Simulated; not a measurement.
**K₂PdC₄S₄N₄: K-41 NMR of the central transition**

Cell: an entry of the Crystallography Open Database (COD), its atoms then relaxed with PBE in this cell.

Space group P2_1/c (No. 14); a = 4.2800, b = 12.9000, c = 11.1100 Å, β = 98.20°.

| site | Wyckoff | site symmetry | x | y | z |
| --- | --- | --- | --- | --- | --- |
| K | 4e | 1 | 0.7205 | 0.8569 | 0.5322 |
| Pd | 2a | -1 | 0.0000 | 0.0000 | 0.0000 |
| C7 | 4e | 1 | 0.0328 | 0.9246 | 0.2768 |
| C11 | 4e | 1 | 0.2342 | 0.8431 | 0.7979 |
| S15 | 4e | 1 | 0.1444 | 0.8359 | 0.9384 |
| S19 | 4e | 1 | 0.7815 | 0.9067 | 0.1503 |
| N23 | 4e | 1 | 0.2975 | 0.8431 | 0.6983 |
| N27 | 4e | 1 | 0.1928 | 0.9338 | 0.3718 |

One atom of each set is listed.

Method: Kohn–Sham DFT, r2SCAN, plane waves and PAW, scalar-relativistic, 500 eV cutoff, Γ-centred 7×3×3 k-points, Fermi–Dirac smearing 0.02 eV.

K-41 has I = 3/2 and Q = 73.40 mb (Pyykkö 2018); at 11.7 T its Larmor frequency is ν₀ = 12.8 MHz. Only the quadrupole interaction is simulated: positions count from each site's isotropic chemical shift, and J coupling is left out, as are shift anisotropy and dipolar coupling, which fast spinning averages.

(1) Simulate the second-order pattern (fast magic-angle spinning, Gaussian broadening 0.9 kHz) of site K (5 N at 2.77–3.05 Å, 3 S at 3.33–3.64 Å; also 3 C at 3.42–3.60 Å).

Results:

(1) The calculation gives C_Q = -2.24 MHz and η = 0.76, so ν_Q = 1.12 MHz and the centre of gravity lies at -920 ppm (-11.8 kHz).

offset (kHz), height and a bar:
```
   -28.30          0 
   -27.01          4 #
   -25.73          8 ###
   -24.44         13 ####
   -23.16         21 ######
   -21.87         23 #######
   -20.58         24 #######
   -19.30         26 ########
   -18.01         29 #########
   -16.72         33 ##########
   -15.44         47 ##############
   -14.15        100 ##############################
   -12.87         84 #########################
   -11.58         87 ##########################
   -10.29         81 ########################
    -9.01         60 ##################
    -7.72         50 ###############
    -6.44         45 #############
    -5.15         40 ############
    -3.86         37 ###########
    -2.58         34 ##########
    -1.29         31 #########
     0.00         11 ###
     1.28          0
```

The largest force is 0.9 eV/Å, so the atoms aren't at the calculated equilibrium and relaxing them would move these values. The database positions were far from equilibrium, so the relaxed structure may not be the compound's real one.

Hardware: 1 thread of Arm Neoverse V2 (aarch64; 60 cores open to the job, memory cap 3.0 GiB, no GPU), a shared host with a load of 0.8 a core. Wall time 6.2 min, CPU time 6.2 min, peak memory 2.6 GiB.
